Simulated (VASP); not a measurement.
A run of VASP 6.6.1:

The input INCAR:

```
ALGO = Normal ; EDIFF = 1E-7
EDIFFG = -0.04 ; ENCUT = 600
GGA = PE ; IBRION = 2
ISIF = 3 ; ISMEAR = 0
LASPH = True ; LCHARG = False
LREAL = False ; LWAVE = False
NELM = 100 ; NSW = 90
PREC = Accurate ; SIGMA = 0.1
```

File KPOINTS:

```
k-points
0
Gamma
  6 6 6
```

File POSCAR:

```
CaF2
1.0
    4.0399149700      0.0000000000      0.0000000000
   -2.0199574800      3.4986689900      0.0000000000
    0.0000000000      0.0000000000      2.9941596100
Ca F
1 2
Direct
    0.0000000000      0.0000000000      0.0000000000
    0.3333333300      0.6666666700      0.5000000000
    0.6666666700      0.3333333300      0.5000000000
```

Potentials or basis: VASP PAW PBE potentials, release 64 (Ca_sv, F).

Command:

```console
$ cat potpaw_PBE.64/Ca_sv/POTCAR potpaw_PBE.64/F/POTCAR > POTCAR
$ mpirun -np 1 vasp_std > vasp.out
```

Hardware: 1 thread of Intel(R) Xeon(R) Platinum 8488C (Sapphire Rapids), on a shared host.

Problem. How long does it take, and how much memory?

Solution. It took 49 s on 1 thread of Intel(R) Xeon(R) Platinum 8488C (Sapphire Rapids), with other jobs on the host, peak memory 0.18 GiB. Counts: scf iterations 54, k points 28, ion steps 5.
